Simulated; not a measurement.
Input

```yaml
crystal:
  lattice:
    - [-3.2322000323, 2.6647373895, 2.3477968703]
    - [2.6647373895, -3.2322000323, 2.3477968703]
    - [5.9148273663, 5.9148273663, -3.3871057399]
  atoms:
    - { symbol: K, position: [0.9592493784, 0.0407506216, 0.0] }
    - { symbol: K, position: [0.7907506216, 0.2092493784, 0.5] }
hamiltonian:
  xc: blyp
  pseudopotentials:
    kind: paw
    paw:
      K: "pseudopotentials/K.paw"
basis:
  ecutwfc: 420
  fft_grid_basis: typed
kpoints:
  mp_grid: { grid: [10, 10, 5], shift: [0, 0, 0] }
magnetization:
  spin_polarized: false
scf:
  occupations: { method: fermi_dirac, width: 0.1 }
  lower_state_search: "off"
output:
  stress: true
  write_density: true
  write_potential: true
  elf: true
  volumetric_format: npy
```

Terminal output

```
Engine: dft, x86_64-unknown-linux-gnu
Pseudopotentials: kind: paw
Pseudopotential: K, paw, valence charge 9, recommended cutoff 420 eV (normal) 
Functional definition: BLYP
  parameter beta = 0.0042
  parameter a = 0.04918
  parameter b = 0.132
  parameter c = 0.2533
  parameter d = 0.349
  exchange = b88_x(beta = beta)
  correlation = lyp_c(a = a, b = b, c = c, d = d)
Crystal: 2 atoms, lattice volume = 152.445 Å³
Basis set: ecut = 420 eV, 2931 PW (Γ), exchange–correlation on 72×72×128 points (8 copies of the dense FFT grid, shifted against one another)
Bands: 13, of which v1, the nominal top of the filled ones, is band 9 counted from 1 (8 counted from 0)
Symmetry: 4 space group operations
Space group: C2/c (ITA 15), of the structure as read, at distance tolerance 5.3e-5 Å
k-points: 141 of 500
Non-local potential: K, projectors of the file, l = 0: 3, l = 1: 2, l = 2: 2
PAW form: soft (Blöchl's): semilocal exchange-correlation on the pseudo side does not see the compensation charge
PAW frozen core: K, regenerated for the run's functional, and the local potential with it (the file was generated under x = pbe(κ = 0.804, μ = 0.2195149727645171), c = pbe(β = 0.06672455060314922))
PAW one-centre angular grid: K, 110 points (default); XC on 64 Gauss nodes
Initial density: superposition of atomic densities (neutral atoms: chi_scale 0, normalization atom), corrected by the library's trained network
Initial wavefunctions: pseudopotential atomic-orbital guess
Functional: x = b88, c = lyp
SCF iter   1: F=—  HF=-3086.975093 eV  |F-HF|=—  |Δ(HF+E_count)|=         —  Δρ=2.42e-3  dr2=3.65e-3  ethr=1.77e-3  ⟨swp⟩=6.3  Hψ=12494  notcnv=0
SCF iter   2: F=—  HF=-3086.974998 eV  |F-HF|=—  |Δ(HF+E_count)|=   9.49e-5  Δρ=1.34e-3  dr2=1.51e-3  ethr=2.03e-5  ⟨swp⟩=1.2  Hψ=2992  notcnv=0
SCF iter   3: F=—  HF=-3086.975987 eV  |F-HF|=—  |Δ(HF+E_count)|=   9.88e-4  Δρ=2.62e-4  dr2=1.90e-4  ethr=8.36e-6  ⟨swp⟩=2.8  Hψ=3280  notcnv=0
SCF iter   4: F=—  HF=-3086.976379 eV  |F-HF|=—  |Δ(HF+E_count)|=   3.92e-4  Δρ=2.44e-4  dr2=7.46e-5  ethr=1.05e-6  ⟨swp⟩=2.0  Hψ=3226  notcnv=0
SCF iter   5: F=—  HF=-3086.976370 eV  |F-HF|=—  |Δ(HF+E_count)|=   8.70e-6  Δρ=9.35e-5  dr2=1.86e-5  ethr=4.15e-7  ⟨swp⟩=2.8  Hψ=3124  notcnv=0
SCF iter   6: F=—  HF=-3086.976395 eV  |F-HF|=—  |Δ(HF+E_count)|=   2.52e-5  Δρ=3.18e-5  dr2=2.87e-6  ethr=1.03e-7  ⟨swp⟩=2.2  Hψ=3096  notcnv=0
SCF iter   7: F=—  HF=-3086.976401 eV  |F-HF|=—  |Δ(HF+E_count)|=   5.91e-6  Δρ=1.25e-5  dr2=5.58e-7  ethr=1.59e-8  ⟨swp⟩=3.0  Hψ=3083  notcnv=0
SCF iter   8: F=-3086.976402 eV  HF=-3086.976402 eV  |F-HF|=1.41e-7  |Δ(HF+E_count)|=   9.25e-7  Δρ=3.15e-6  dr2=2.08e-8  ethr=5.56e-10  ⟨swp⟩=8.0  Hψ=14333  notcnv=0
SCF 1 converged in 8 iterations: F = -3086.976402 eV  dr2 = 2.08e-8
SCF converged after 8 iterations
Free energy (F): -3086.976402 eV
Harris-Foulkes:  -3086.976402 eV  (|F-HF|=1.41e-7)
Internal energy: -3086.923735 eV  (E = F + TS)
E sigma→0 (E₀):  -3086.950069 eV
Entropy (-TS):   -0.052667 eV (-26.334 meV/atom)
Fermi energy:    2.031479 eV
--- Per-component energies (eV) ---
  E_band       = -284.109921
  E_kinetic    = 503.979486
  E_local      = -1526.833031  (includes V_loc(G=0)·N_el)
  E_nonlocal   = 27.310399
  E_hartree    = 545.712508
  E_xc         = -264.304582
  E_vxc        = -321.314595  (∫ρ·V_xc dr)
  E_paw        = -1578.367163  (= ΣΔE_a)
  E_vpaw       = -58.677824  (= ΣTr[D̂ρ^β])
  E_aug_tail   = -0.000006  (compensation charges beyond the density's cutoff)
  E_ewald      = -794.457928
  E_core_change = 0.036582  (= ΣΔE_core)
  E_smearing   = -0.052667  (= −TS)
  E_closure    = 0.000000  (closes the sum)
  Σ components = -3086.976402   (vs F -3086.976402, Δ=0.00e0)
--- Stress (GPa, compression-positive) ---
        0.006062       0.021070       0.001038
        0.021070       0.006062       0.001038
        0.001038       0.001038       0.008306
  P = ⅓ Tr σ = 0.0068 GPa (0.068 kbar)
--- Band table (eV; the first three rows and the last of 141) ---
  k-point 0: bands = ["-30.2676", "-30.2642", "-13.8311", "-13.7814", "-13.7806", "-13.7720", "-13.7716", "-13.7697", "-0.0774", "2.3353", "2.7252", "5.8161", "5.8984"]
  k-point 1: bands = ["-30.2673", "-30.2645", "-13.8253", "-13.7805", "-13.7798", "-13.7757", "-13.7729", "-13.7725", "0.0405", "1.6583", "3.4593", "5.7843", "5.7930"]
  k-point 2: bands = ["-30.2664", "-30.2653", "-13.8101", "-13.7912", "-13.7781", "-13.7775", "-13.7752", "-13.7747", "0.3870", "0.9398", "4.3460", "5.1624", "5.8040"]
  k-point 140: bands = ["-30.2642", "-30.2639", "-13.8276", "-13.8240", "-13.7893", "-13.7880", "-13.7838", "-13.7835", "2.4375", "2.5655", "3.0222", "3.0225", "4.8463"]
```

Timing: the BLYP equation of state behind this (2 atoms in its input) took 5.1 s on 2 threads (processor not recorded). The program was a development build.
